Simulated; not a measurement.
The calculation used an electronic-structure code, DFT PBE, scalar-relativistic, plane waves, PAW. Settings: cutoff 420 eV, Γ-centred meshes spaced at most about 0.3 Å⁻¹, and about 0.25 Å⁻¹ or finer for metals (2π included), Gaussian smearing. No spin polarisation.

These are static total energies at zero pressure.

Compare these two cells of TaMn2N3, each relaxed at this level.

A.

```cif
data_structure
_symmetry_space_group_name_H-M 'P6/mmm'
_symmetry_Int_Tables_number 191
_cell_length_a 5.7834
_cell_length_b 5.7834
_cell_length_c 2.6932
_cell_angle_alpha 90.000
_cell_angle_beta 90.000
_cell_angle_gamma 120.000
_cell_volume 78.01
loop_
_atom_site_label
_atom_site_type_symbol
_atom_site_symmetry_multiplicity
_atom_site_Wyckoff_symbol
_atom_site_fract_x
_atom_site_fract_y
_atom_site_fract_z
_atom_site_occupancy
Ta1 Ta 1 b 0.00000 0.00000 0.50000 1
Mn1 Mn 2 d 0.33333 0.66667 0.50000 1
N1 N 3 g 0.50000 0.00000 0.50000 1
```

B.

```cif
data_structure
_symmetry_space_group_name_H-M 'P6/mmm'
_symmetry_Int_Tables_number 191
_cell_length_a 4.8037
_cell_length_b 4.8037
_cell_length_c 2.7639
_cell_angle_alpha 90.000
_cell_angle_beta 90.000
_cell_angle_gamma 120.000
_cell_volume 55.23
loop_
_atom_site_label
_atom_site_type_symbol
_atom_site_symmetry_multiplicity
_atom_site_Wyckoff_symbol
_atom_site_fract_x
_atom_site_fract_y
_atom_site_fract_z
_atom_site_occupancy
Ta1 Ta 1 a 0.00000 0.00000 0.00000 1
Mn1 Mn 2 d 0.33333 0.66667 0.50000 1
N1 N 3 f 0.50000 0.00000 0.00000 1
```

Question: Which form is favoured at zero pressure, and by what margin per atom?

Answer: B is lower, by 0.49 eV/atom. A has space group P6/mmm (No. 191), 13.0 Å³/atom and no gap on its mesh; B has space group P6/mmm (No. 191), 9.2 Å³/atom and no gap. Counting N atoms around Mn and Ta (those within 1.25 times the shortest such distance or 1.15 times the sum of covalent radii, 1.27 where that leaves under three; the shortest distance is added where it exceeds 1.18 times the sum of covalent radii), A has Ta 6 from 2.9 Å, Mn 3 and B has Ta 6, Mn 6. The denser one is the lower, and pressure would at first widen the difference. Even the lower one lies +0.17 eV/atom against the reference forms of the elements (uncorrected), so neither is stable at this level. In A, Ta has 2 Ta at 2.69 Å, 6 N at 2.89 Å and 6 Mn at 3.34 Å; Mn has 3 N at 1.67 Å, 2 Mn at 2.69 Å, 6 N at 3.17 Å, 3 Mn at 3.34 Å and 3 Ta at 3.34 Å; N has 2 Mn at 1.67 Å, 2 N at 2.69 Å, 2 Ta at 2.89 Å and 4 N at 2.89 Å. In B, Ta is surrounded by 6 N at 2.40 Å, 2 Ta at 2.76 Å and 12 Mn at 3.10 Å; Mn has 6 N at 1.96 Å, 5 Mn at 2.76–2.77 Å and 6 Ta at 3.10 Å; N is surrounded by 4 Mn at 1.96 Å, 2 Ta at 2.40 Å and 4 N at 2.40 Å. Both come from invented guesses.

Spin–orbit coupling, which can matter for Ta, is left out. Cells relaxed within their symmetry can be saddle points.
